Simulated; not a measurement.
## What a change of settings does to a run on YbI2

The structure comes from a relaxation in the same program, started in the fluorite type, and has space group Fm-3m. Whether it is a known phase or the ground state wasn't checked.

First run: DFT, PBE, all-electron PAW with datasets made for the crystal, scalar-relativistic.

Command: `dft run input.yaml --threads 1 --pin off --max-ram 3072MiB --backend cpu --events-out ev --progress --plain --runs-dir out` The run took 50 s on 1 thread of Arm Neoverse V1, on a shared host, peak memory 0.69 GiB.

```yaml
crystal:
  lattice:
    - [0.0, 3.8978810342, 3.8978810342]
    - [3.8978810342, 0.0, 3.8978810342]
    - [3.8978810342, 3.8978810342, 0.0]
  atoms:
    - { symbol: Yb, position: [0.0, 0.0, 0.0] }
    - { symbol: I, position: [0.25, 0.25, 0.25] }
    - { symbol: I, position: [0.75, 0.75, 0.75] }
kpoints:
  mp_grid: { grid: [9, 9, 9] }
  band_path:
    path:
      - [0.0, 0.0, 0.0]
      - [0.5, 0.0, 0.5]
      - [0.625, 0.25, 0.625]
      - [0.375, 0.375, 0.75]
      - [0.0, 0.0, 0.0]
      - [0.5, 0.5, 0.5]
      - [0.5, 0.25, 0.75]
      - [0.5, 0.0, 0.5]
    npoints: 8
scf:
  occupations: { method: fermi_dirac, width: 0.05 }
hamiltonian:
  xc: pbe
  pseudopotentials: { kind: all_electron, datasets: crystal }
output:
  forces: true
  stress: true
  eigenvalues: true
  efg: { contact_densities: true }
```

Result: converged; pressure 0.04 GPa; gap on the k mesh 0.53 eV (the mesh can miss the band edges); 10 SCF iterations.

Semilocal functionals without a Hubbard term describe localised f shells poorly; where the shell is localised, the real material differs.

Spin–orbit coupling is left out, though it moves levels of the heavy atoms by tenths of an eV or more.

A second input differs as follows:

```diff
@@ -23,4 +23,6 @@
 scf:
   occupations: { method: fermi_dirac, width: 0.05 }
+  mixing: { algorithm: anderson, beta: 1.5, ndim: 1, preconditioner: none }
+  max_iter: 50
 hamiltonian:
   xc: pbe
```

**Question.** What is wrong with it, and what does the program do?

**Answer.** The fault is mixing far too strong. The run refused before any iteration. The log ends:
```
Error: invalid value for `scf.mixing.beta`: must be finite and in (0, 1]; got 1.5
```
